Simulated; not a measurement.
# From formation energies to a reaction energy: LaO

Computed with an electronic-structure code, DFT PBE, scalar-relativistic, plane waves, PAW. All cells share a 420 eV cutoff and Γ-centred k meshes spaced at most about 0.3 Å⁻¹ (about 0.25 or finer for metals, 2π included). No spin polarisation.

Formation energies are uncorrected and refer to the elements' standard structures at the same level (O₂ as a molecule).

All energies are static (0 K, no zero-point motion). The k mesh leaves some 4 meV/atom of noise in the energy of each metallic cell. In LaO Fm-3m an odd number of electrons in the primitive cell allows no gap without spin; a larger cell or a magnetic state could open one. A magnetic state wasn't ruled out in cells without spin, among them LaO Fm-3m.

A trial structure of LaO (reached from: PtAu type (R-3m), changed on relaxing; relaxed: space group Fm-3m (No. 225), a = 5.163 Å) has a formation energy of -2.820 eV/atom. At its composition the lowest mixture among the elements and 3 reference phases computed alike (others may be missing) consists of these:

| phase | source | ΔE_f (eV/atom) |
| --- | --- | --- |
| La (solid) | element | 0.000 |
| La2O3 (Ia-3) | COD | -3.419 |

**Question.** Write the balanced decomposition and find its energy per atom, per formula unit and per mole of formula units.

**Answer.** Balancing La and O gives 3 LaO → La + La2O3. The left side holds 6 atoms, and the products take 1/6 (La) and 5/6 (La2O3) of them. The mixture therefore lies at 1/6 × (0.000) + 5/6 × (-3.419) = -2.849 eV/atom. The reaction energy is -2.849 − (-2.820) = -0.029 eV/atom. Times 2 atoms that is -0.058 eV per LaO, and times 96.485 it is -6 kJ per mole of LaO. Decomposition is downhill, so the trial structure is unstable against this mixture. A margin this small is within the errors of the functional.
